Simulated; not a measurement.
# PaO (rocksalt): the equilibrium volume

At what volume is PaO (rocksalt) free of pressure?

Computed with an electronic-structure code (DFT PBE+U (U_eff = 3 eV on Pa 5f), scalar-relativistic, plane waves, PAW, unless a step's input says otherwise).

4 further runs of the same task are left out: 2 that didn't finish, 2 set aside as unsound or not needed.

### 1 The system as given

The structure is cubic, space group Fm-3m (No. 225). The conventional cell has a = 5.051 Å, b = 5.051 Å, c = 5.051 Å, α = 90.00°, β = 90.00°, γ = 90.00°. Pa (site symmetry m-3m) is surrounded by 6 O at 2.53 Å. O (site symmetry m-3m) has 6 Pa at 2.53 Å as nearest neighbours.

Structure file:

```xyz
2
Lattice="0.0000 2.5253 2.5253 2.5253 0.0000 2.5253 2.5253 2.5253 0.0000" Properties=species:S:1:pos:R:3 pbc="T T T"
Pa    2.5253    2.5253    2.5253
O     0.0000    0.0000    0.0000
```

The moments start at Pa 2.00 μB.

### 2 Seeding the open shells on a coarse mesh

Contents of input.yaml:

```yaml
crystal:
  lattice:
    - [0.0, 2.525255472, 2.525255472]
    - [2.525255472, 0.0, 2.525255472]
    - [2.525255472, 2.525255472, 0.0]
  atoms:
    - { symbol: Pa, position: [0.5, 0.5, 0.5], spin: 2.0 }
    - { symbol: O, position: [0.0, 0.0, 0.0] }
basis:
  ecutwfc: 420
  ecutrho_ratio: 4
kpoints:
  mp_grid: { grid: [5, 5, 5] }
hamiltonian:
  xc: pbe
  hubbard: { sites: [{ species: Pa, l: f, u_eff: 3.0 }] }
scf:
  occupations: { method: gaussian, width: 0.05 }
output:
  forces: true
  stress: true
  eigenvalues: true
  populations: true
  hubbard: { sites: [{ species: Pa, l: f }] }
magnetization:
  spin_polarized: true
```

Started as:

```bash
$ dft run input.yaml --threads 2 --pin off --max-ram 2662MiB --backend cpu --events-out ev --progress --plain --runs-dir out
```

The program printed (excerpt; [...] marks lines left out):

```text
Warning: RAYON_NUM_THREADS=2 ignored (pool sized by the plan → 2); use --threads N
Pa: projections on atomic orbitals take those of the free atom [Xe 4f14 5d10] 5f2 6s2 6p6 6d1 7s2, of charge +0.00 (hamiltonian.pseudopotentials.projection_atoms); the dataset's partial waves leave at most 6.5e-5 of an orbital's norm unspanned inside its sphere
O: projections on atomic orbitals take those of the free atom [He] 2s2 2p4, of charge +0.00 (hamiltonian.pseudopotentials.projection_atoms); the dataset's partial waves leave at most 1.9e-8 of an orbital's norm unspanned inside its sphere
band count auto-derived: 19, from the close of a first SCF at 15 (N_el = 19.0; filled up to band 10; 15 by the electrons, moments and atoms)
[...]
Pseudopotentials: kind: paw
Pseudopotential: Pa, paw, valence charge 13, recommended cutoff 420 eV (normal), Pa.paw
Pseudopotential: O, paw, valence charge 6, recommended cutoff 420 eV (normal), O.paw
Functional definition: PBE
[...]
Crystal: 2 atoms, lattice volume = 32.207 Å³
Basis set: ecut = 420 eV, 609 PW (Γ), exchange–correlation on 48×48×48 points (8 copies of the dense FFT grid, shifted against one another)
Bands: 15, of which v1, the nominal top of the filled ones, is band 10 counted from 1 (9 counted from 0)
Symmetry: 48 space group operations
Space group: Fm-3m (ITA 225), of the structure as read, at distance tolerance 3.2e-5 Å
[...]
Per-site moments (μB) at R_I (Å): [(1.006649309396894, 1.0416678822), (0.03923919153149984, 1.0416678822)]
Free energy (F): -14215.667479 eV
[...]
E sigma→0 (E₀):  -14215.666646 eV
Entropy (-TS):   -0.001667 eV (-0.833 meV/atom)
Fermi energy:    19.004386 eV
[...]
--- Forces (eV/Å), atoms counted from 1 ---
  atom   1  Pa     0.00000000     0.00000000    -0.00000000
  atom   2  O      0.00000000     0.00000000     0.00000000
[...]
--- Stress (GPa, compression-positive) ---
        2.566873       0.000000       0.000000
       -0.000000      -5.945166       0.000000
        0.000000       0.000000       2.566873
  P = ⅓ Tr σ = -0.2705 GPa (-2.705 kbar)
--- Band table (eV; the first three rows and the last of 36) ---
[...]
Occupation matrices written to <dir>
--- Löwdin populations: 2 sites ---
  site symbol       q [e]    m [muB]
     0     Pa     12.5929     1.4662
     1      O      6.3648     0.0231
  spilling = 0.002224 (of n_electrons = 19.000000)
--- Occupation matrices: 1 shell (run DFT+U table (all-electron-ortho-atomic); ε = 6.17e-4) ---
  Pa0 f_5F: site group Oh (m-3m)
  Pa0 f_5F up     Tr n = 1.4659  λ = 0.035 0.035 0.093 0.093 0.122 0.139 0.947  [2× z(x2-y2) 0.50 (T2u 0.99) T2u(0.99) | 2× z3 0.50 (T1u 0.99) T1u(0.99) | y(3x2-y2) 0.63 (T1u 1.00) T1u(1.00) | xyz 1.00 (A2u 1.00) A2u(1.00) | yz2 0.62 (T2u 1.00) T2u(1.00)]
  Pa0 f_5F dn     Tr n = 0.2825  λ = 0.018 0.021 0.021 0.050 0.050 0.050 0.073  [yz2 0.63 (T2u 1.00) T2u(1.00) | 2× z(x2-y2) 0.50 (T2u 1.00) T2u(1.00) | 3× z3 0.33 (T1u 1.00) T1u(1.00) | xyz 1.00 (A2u 1.00) A2u(1.00)]
  Tr n, λ and their labels are of the run-group-symmetrised matrices; stabiliser: 16 of 96 elements of G0×{1,Θ} (closed), max defect 9.0e-16 at τ = 1.3e-4
```

It took 13 s on 2 threads of an x86-64 CPU, shared host; peak memory 0.44 GiB.

In short: volume 16.103 Å³/atom, pressure -0.27 GPa, metallic, moments in the atoms' spheres Pa 1.01 μB.

### 3 The same volume on a finer mesh

Edit input.yaml of step 2 so:

```diff
@@ -12,3 +12,3 @@
 kpoints:
-  mp_grid: { grid: [5, 5, 5] }
+  mp_grid: { grid: [10, 10, 10] }
 hamiltonian:
@@ -18,2 +18,3 @@
   occupations: { method: gaussian, width: 0.05 }
+  lower_state_search: "off"
 output:
@@ -26 +27,7 @@
   spin_polarized: true
+checkpoint:
+  read: start.run
+  write: ck
+  compress: false
+  write_wavefunctions: false
+  write_every: 100000
```

start.run holds the state that an earlier run reached from these same starting moments.

Started as:

```bash
$ dft run input.yaml --threads 2 --pin off --max-ram 2662MiB --backend cpu --events-out ev --progress --plain --runs-dir out
```

The program printed:

```text
checkpoint.read: the saved state is not known to keep all of this run's symmetry; the run is made under 16 of its 48 symmetry operations, on 102 k-points of its mesh in the place of 47
Warning: RAYON_NUM_THREADS=2 ignored (pool sized by the plan → 2); use --threads N
Pa: projections on atomic orbitals take those of the free atom [Xe 4f14 5d10] 5f2 6s2 6p6 6d1 7s2, of charge +0.00 (hamiltonian.pseudopotentials.projection_atoms); the dataset's partial waves leave at most 6.5e-5 of an orbital's norm unspanned inside its sphere
O: projections on atomic orbitals take those of the free atom [He] 2s2 2p4, of charge +0.00 (hamiltonian.pseudopotentials.projection_atoms); the dataset's partial waves leave at most 1.9e-8 of an orbital's norm unspanned inside its sphere
band count auto-derived: 19 (N_el = 19.0; filled up to band 10; 15 by the electrons, moments and atoms)
Engine: dft, x86_64-unknown-linux-gnu
Pseudopotentials: kind: paw
Pseudopotential: Pa, paw, valence charge 13, recommended cutoff 420 eV (normal), Pa.paw
Pseudopotential: O, paw, valence charge 6, recommended cutoff 420 eV (normal), O.paw
Functional definition: PBE
  parameter kappa = 0.804
  parameter beta = 0.06672455060314922
  exchange = pbe_x(kappa = kappa, mu = beta*pi^2/3)
  correlation = pbe_c(beta = beta)
Crystal: 2 atoms, lattice volume = 32.207 Å³
Basis set: ecut = 420 eV, 609 PW (Γ), exchange–correlation on 48×48×48 points (8 copies of the dense FFT grid, shifted against one another)
Bands: 19, of which v1, the nominal top of the filled ones, is band 10 counted from 1 (9 counted from 0)
Symmetry: 16 space group operations
k-points: 102 of 1000
Non-local potential: Pa, projectors of the file, l = 0: 3, l = 1: 2, l = 2: 2, l = 3: 3
Non-local potential: O, projectors of the file, l = 0: 2, l = 1: 2, l = 2: 1
PAW form: soft (Blöchl's): semilocal exchange-correlation on the pseudo side does not see the compensation charge
PAW one-centre angular grid: Pa, 590 points (default); XC on 64 Gauss nodes
PAW one-centre angular grid: O, 110 points (default); XC on 64 Gauss nodes
Initial density: read from a saved state, or passed on in memory by an earlier SCF of this step, an earlier step, the calling program or the single point that the run made first
Stability of the state it starts from, as read at its close in the collinear treatment: not read negative (lowest Ritz value 0.66 of the free energy's curvature over one without interaction, by its minimisation under the symmetry group of the SCF that read it); nothing settles its magnetic order
Starting moments: Σ|m| = 2 μB on 1 of 2 sites; this step starts from the density that it was given
Initial wavefunctions: pseudopotential atomic-orbital guess
Functional: x = pbe(κ = 0.804, μ = 0.2195149727645171), c = pbe(β = 0.06672455060314922)
iter 1 solved again at ethr=1.59e-5 eV; its pass at ethr=3.10e-3 eV (dr2=3.02e-3 eV) is discarded
SCF iter   1: F=—  HF=-14215.711796 eV  |F-HF|=—  |Δ(HF+E_count)|=         —  Δρ=7.68e-3 (↑7.68e-3 ↓5.95e-3)  dr2=3.01e-3  dr2_m=1.33e-2  M=1.183 μB ∫|m|=1.220 μB  β_m=0.30  ethr=1.59e-5  ⟨swp⟩=1.9  Hψ=24148  notcnv=0
preconditioner: auto → Kerker (q_TF=auto, 2.499 Å⁻¹)  [metal: Δε(μ)=0.032 eV  Ē_g=14.214 eV  σ=0.050 eV  W_gap=0.33  n_scr=14 (ndim 8)  ℏωp=27.0 eV  f_vac=0.000  D(μ)=1.28/eV (n_scr^D=14)]
spin=Collinear: Kerker preconditioning applied to the charge; magnetization (m = ρ↑ − ρ↓) channel mixes plain (no charge-response kernel on spin).
SCF iter   2: F=—  HF=-14215.720759 eV  |F-HF|=—  |Δ(HF+E_count)|=   8.96e-3  Δρ=5.70e-3 (↑5.70e-3 ↓4.51e-3)  dr2=1.54e-3  dr2_m=7.45e-3  M=1.165 μB ∫|m|=1.202 μB  β_m=0.65  ethr=1.58e-5  ⟨swp⟩=2.0  Hψ=4822  notcnv=0
SCF iter   3: F=—  HF=-14215.732529 eV  |F-HF|=—  |Δ(HF+E_count)|=   1.18e-2  Δρ=9.10e-4 (↑9.10e-4 ↓6.38e-4)  dr2=6.71e-5  dr2_m=1.61e-4  M=1.149 μB ∫|m|=1.178 μB  β_m=0.75  ethr=8.11e-6  ⟨swp⟩=2.0  Hψ=7666  notcnv=0
SCF iter   4: F=—  HF=-14215.732633 eV  |F-HF|=—  |Δ(HF+E_count)|=   1.03e-4  Δρ=2.23e-4 (↑1.80e-4 ↓2.23e-4)  dr2=2.81e-5  dr2_m=5.60e-6  M=1.154 μB ∫|m|=1.182 μB  β_m=0.86  ethr=3.53e-7  ⟨swp⟩=2.1  Hψ=5487  notcnv=0
SCF iter   5: F=—  HF=-14215.732651 eV  |F-HF|=—  |Δ(HF+E_count)|=   1.84e-5  Δρ=1.82e-4 (↑1.82e-4 ↓1.56e-4)  dr2=1.93e-5  dr2_m=2.92e-6  M=1.153 μB ∫|m|=1.181 μB  β_m=0.73  ethr=1.48e-7  ⟨swp⟩=2.2  Hψ=5269  notcnv=0
SCF iter   6: F=—  HF=-14215.732655 eV  |F-HF|=—  |Δ(HF+E_count)|=   4.08e-6  Δρ=5.03e-5 (↑5.03e-5 ↓4.47e-5)  dr2=5.44e-7  dr2_m=5.26e-7  M=1.152 μB ∫|m|=1.180 μB  β_m=0.87  ethr=1.02e-7  ⟨swp⟩=2.0  Hψ=4760  notcnv=0
iter 7 did not close the SCF: its close was put off for a magnetic moment that had not settled (scf_convergence_deferred on its scf_iter line)
SCF iter   7: F=-14215.732656 eV  HF=-14215.732656 eV  |F-HF|=4.01e-9  |Δ(HF+E_count)|=   1.30e-6  Δρ=5.33e-6 (↑4.93e-6 ↓5.33e-6)  dr2=1.89e-8  dr2_m=3.46e-9  M=1.152 μB ∫|m|=1.180 μB  β_m=0.93  ethr=5.26e-10  ⟨swp⟩=5.7  Hψ=16319  notcnv=0
SCF iter   8: F=-14215.732656 eV  HF=-14215.732656 eV  |F-HF|=1.38e-10  |Δ(HF+E_count)|=   8.44e-9  Δρ=1.09e-6 (↑1.09e-6 ↓9.31e-7)  dr2=7.72e-10  dr2_m=1.42e-10  M=1.152 μB ∫|m|=1.180 μB  ethr=9.94e-11  ⟨swp⟩=2.0  Hψ=10739  notcnv=0
SCF 1 converged in 8 iterations: F = -14215.732656 eV  dr2 = 7.72e-10
SCF converged after 8 iterations
Magnetization: 1.1517 μB (10.0758 up, 8.9242 down)
Absolute magnetization: 1.1693 μB (∫|ρ↑−ρ↓|, with the PAW one-centre terms)
Spin contamination: 0.0031 ħ² per cell (⟨S²⟩ above its minimum at these occupations)
Per-site moments (μB) at R_I (Å): [(0.8756575023118895, 1.0416678822), (0.00552399326893882, 1.0416678822)]
Free energy (F): -14215.732656 eV
Harris-Foulkes:  -14215.732656 eV  (|F-HF|=1.38e-10)
Internal energy: -14215.731427 eV  (E = F + TS)
E sigma→0 (E₀):  -14215.732042 eV
Entropy (-TS):   -0.001229 eV (-0.614 meV/atom)
Fermi energy:    18.956382 eV
--- Per-component energies (eV) ---
  E_band       = 76.792124
  E_kinetic    = 424.276624
  E_local      = -566.554201  (includes V_loc(G=0)·N_el)
  E_nonlocal   = 242.973181
  E_hartree    = 194.286613
  E_xc         = -308.365033
  E_vxc        = -271.926016  (∫ρ·V_xc dr)
  E_hubbard    = 1.151759  (on-site DFT+U / exact-exchange correction)
  E_vhub       = -0.281625  (the Hubbard potential's part of the band-sum identity)
  E_paw        = -12621.277213  (= ΣΔE_a)
  E_vpaw       = -140.271465  (= ΣTr[D̂ρ^β])
  E_aug_tail   = 0.002433  (compensation charges beyond the density's cutoff)
  E_ewald      = -1582.225590
  E_smearing   = -0.001229  (= −TS)
  E_closure    = 0.000000  (closes the sum)
  Σ components = -14215.732656   (vs F -14215.732656, Δ=0.00e0)
--- Forces (eV/Å), atoms counted from 1 ---
  atom   1  Pa     0.00000000     0.00000000     0.00000000
  atom   2  O     -0.00000000    -0.00000000    -0.00000000
  max |Σ_I F_I| component: 1.08e-29 eV/Å
--- Stress (GPa, compression-positive) ---
        1.502284      -0.000000       0.000000
        0.000000      -6.863831       0.000000
        0.000000       0.000000       1.502284
  P = ⅓ Tr σ = -1.2864 GPa (-12.864 kbar)
--- Band table (eV; the first three rows and the last of 204) ---
  k-point 0 ↑: bands = ["-24.0214", "-1.6301", "0.2730", "0.2730", "0.2865", "13.1582", "13.2033", "13.2033", "17.3661", "18.1881", "18.6713", "18.6713", "18.7602", "18.9395", "21.2168", "21.2168", "21.3436", "21.5728", "21.6081"]
  k-point 1 ↑: bands = ["-24.0029", "-1.9796", "0.2545", "0.2637", "0.5377", "12.8371", "13.0170", "13.0385", "17.8959", "17.9802", "18.1261", "18.8658", "19.1209", "19.7085", "21.0613", "21.1036", "21.3054", "21.4562", "21.5235"]
  k-point 2 ↑: bands = ["-23.9541", "-2.6595", "0.2066", "0.2173", "0.9862", "12.1369", "12.6368", "12.6457", "17.5986", "17.8228", "19.2003", "19.4669", "19.8280", "20.4658", "20.9054", "21.0161", "21.4457", "21.5030", "21.5200"]
  k-point 101 ↓: bands = ["-23.2119", "-1.7550", "-1.3495", "-0.0870", "-0.0870", "13.7261", "13.7261", "14.3313", "15.4052", "20.5765", "20.9766", "20.9766", "21.2290", "21.2367", "21.3807", "21.9007", "21.9007", "24.8299", "26.3484"]
Occupation matrices written to <dir>
--- Löwdin populations: 2 sites ---
  site symbol       q [e]    m [muB]
     0     Pa     12.5978     1.1564
     1      O      6.3614    -0.0073
  spilling = 0.002149 (of n_electrons = 19.000000)
--- Occupation matrices: 1 shell (run DFT+U table (all-electron-ortho-atomic); ε = 9.70e-4) ---
  Pa0 f_5F: site group Oh (m-3m)
  Pa0 f_5F up     Tr n = 1.3752  λ = 0.039 0.039 0.076 0.076 0.093 0.104 0.949  [2× z(x2-y2) 0.49 (T2u 0.98) T2u(0.98) | 2× z3 0.49 (T1u 0.98) T1u(0.98) | y(3x2-y2) 0.63 (T1u 1.00) T1u(1.00) | xyz 1.00 (A2u 1.00) A2u(1.00) | yz2 0.63 (T2u 1.00) T2u(1.00)]
  Pa0 f_5F dn     Tr n = 0.3482  λ = 0.021 0.026 0.026 0.061 0.061 0.063 0.092  [yz2 0.63 (T2u 1.00) T2u(1.00) | 2× z(x2-y2) 0.50 (T2u 1.00) T2u(1.00) | 2× z3 0.50 (T1u 1.00) T1u(1.00) | y(3x2-y2) 0.63 (T1u 1.00) T1u(1.00) | xyz 1.00 (A2u 1.00) A2u(1.00)]
  Tr n, λ and their labels are of the run-group-symmetrised matrices; stabiliser: 16 of 96 elements of G0×{1,Θ} (closed), max defect 8.4e-16 at τ = 2.1e-4
```

Wall time 5.5 s (2 threads of an x86-64 CPU, shared host); peak memory 0.48 GiB.

This gives: volume 16.103 Å³/atom, pressure -1.29 GPa, no gap, moments in the atoms' spheres Pa 0.88 μB.

### 4 Volume 15.965 Å³/atom

Contents of input.yaml:

```yaml
crystal:
  lattice:
    - [0.0, 2.5180157553, 2.5180157553]
    - [2.5180157553, 0.0, 2.5180157553]
    - [2.5180157553, 2.5180157553, 0.0]
  atoms:
    - { symbol: Pa, position: [0.5, 0.5, 0.5], spin: 0.96 }
    - { symbol: O, position: [0.0, 0.0, 0.0] }
basis:
  ecutwfc: 420
  ecutrho_ratio: 4
kpoints:
  mp_grid: { grid: [10, 10, 10] }
hamiltonian:
  xc: pbe
  hubbard:
    sites:
      - { species: Pa, l: f, u_eff: 3.0, starting_ns: start.occupation_matrices }
    ns_hold: { iters: 6 }
scf:
  occupations: { method: gaussian, width: 0.05 }
  lower_state_search: "off"
output:
  forces: true
  stress: true
  eigenvalues: true
  populations: true
  hubbard: { sites: [{ species: Pa, l: f }] }
magnetization:
  spin_polarized: true
```

start.occupation_matrices holds the open shells' occupation matrices from the neighbouring geometry.

Started as:

```bash
$ dft run input.yaml --threads 2 --pin off --max-ram 2662MiB --backend cpu --events-out ev --progress --plain --runs-dir out
```

The program printed (excerpt; [...] marks lines left out):

```text
Warning: crystal.symmetry: narrowed to the stabiliser of the occupation matrices — unitary ops 48 → 16; lowered by the specified shell (site 0, l: f); largest admitted image defect 6.7e-16, smallest excluded 5.7e-1 — at a splitting's scale: the group the occupation matrices' own texture admits
Warning: RAYON_NUM_THREADS=2 ignored (pool sized by the plan → 2); use --threads N
Pa: projections on atomic orbitals take those of the free atom [Xe 4f14 5d10] 5f2 6s2 6p6 6d1 7s2, of charge +0.00 (hamiltonian.pseudopotentials.projection_atoms); the dataset's partial waves leave at most 6.5e-5 of an orbital's norm unspanned inside its sphere
O: projections on atomic orbitals take those of the free atom [He] 2s2 2p4, of charge +0.00 (hamiltonian.pseudopotentials.projection_atoms); the dataset's partial waves leave at most 1.9e-8 of an orbital's norm unspanned inside its sphere
hamiltonian.hubbard.sites[].starting_ns: atoms 0 take their starting occupation matrices from start.occupation_matrices, whose run converged (SHA-256 )
[...]
--- Löwdin populations: 2 sites ---
  site symbol       q [e]    m [muB]
     0     Pa     12.6036     1.1590
     1      O      6.3556    -0.0082
  spilling = 0.002149 (of n_electrons = 19.000000)
--- Occupation matrices: 1 shell (run DFT+U table (all-electron-ortho-atomic); ε = 1.54e-3) ---
  Pa0 f_5F: site group Oh (m-3m)
  Pa0 f_5F up     Tr n = 1.3797  λ = 0.040 0.040 0.077 0.077 0.094 0.105 0.947  [2× z(x2-y2) 0.49 (T2u 0.98) T2u(0.98) | 2× z3 0.49 (T1u 0.98) T1u(0.98) | y(3x2-y2) 0.63 (T1u 1.00) T1u(1.00) | xyz 1.00 (A2u 1.00) A2u(1.00) | yz2 0.62 (T2u 1.00) T2u(1.00)]
  Pa0 f_5F dn     Tr n = 0.3511  λ = 0.021 0.026 0.026 0.061 0.061 0.063 0.093  [yz2 0.63 (T2u 1.00) T2u(1.00) | 2× z(x2-y2) 0.50 (T2u 1.00) T2u(1.00) | 2× z3 0.50 (T1u 1.00) T1u(1.00) | y(3x2-y2) 0.62 (T1u 1.00) T1u(1.00) | xyz 1.00 (A2u 1.00) A2u(1.00)]
  specified occupation → Pa0 f_5F up: matrix, ‖Δ‖_F = 0.0034, Tr Δ = -0.0045, displaced = 0.0042, d_λ = 0.0033; orbital distance = 0.0000
  specified occupation → Pa0 f_5F dn: matrix, ‖Δ‖_F = 0.0012, Tr Δ = -0.0028, displaced = 0.0014, d_λ = 0.0012; orbital distance = 0.0000
  Tr n, λ and their labels are of the run-group-symmetrised matrices; stabiliser: 16 of 96 elements of G0×{1,Θ} (closed), max defect 9.9e-16 at τ = 3.3e-4
```

It took 9.8 s on 2 threads of an x86-64 CPU, shared host; peak memory 0.49 GiB.

This gives: volume 15.965 Å³/atom, pressure -0.06 GPa, a metal on this mesh, moments in the atoms' spheres Pa 0.87 μB.

### 5 The volume search in one table

```
step  level      mesh  relaxed  volume (Å³/atom)  pressure (GPa)
   2  PBE+U     5×5×5  nothing            16.103           -0.27
   3  PBE+U  10×10×10  nothing            16.103           -1.29
   4  PBE+U  10×10×10  nothing            15.965           -0.06
```

How the cell compares, before and after:

| cell as typed | before | after | change |
| --- | --- | --- | --- |
| a (Å) | 3.571 | 3.561 | -0.3 % |
| b (Å) | 3.571 | 3.561 | -0.3 % |
| c (Å) | 3.571 | 3.561 | -0.3 % |
| volume (Å³/atom) | 16.103 | 15.965 | -0.9 % |
| shortest distance (Å) | 2.525 | 2.518 | -0.3 % |
| space group | Fm-3m | Fm-3m | same |

### 6 What came out

```
               quantity                                                                      value
                 volume                                                             15.965 Å³/atom
               pressure                                                                  -0.06 GPa
      conventional cell  a = 5.036 Å, b = 5.036 Å, c = 5.036 Å, α = 90.00°, β = 90.00°, γ = 90.00°
        gap on the mesh                                                               none (metal)
spin moments in spheres                                                                 Pa 0.87 μB
```

From the first run shown, the volume went from 16.10 to 15.97 Å³/atom (-0.9 %) in 3 runs, where the pressure is zero within 0.06 GPa. A non-hydrostatic stress of up to 5.7 GPa is left, since the cell's shape wasn't relaxed in this state. Another start or magnetic order reached a lower energy, so these numbers don't belong to the lowest state found. Spin–orbit coupling is left out, though the cell holds Pa; in elements this heavy it can shift levels and gaps by tenths of an eV.
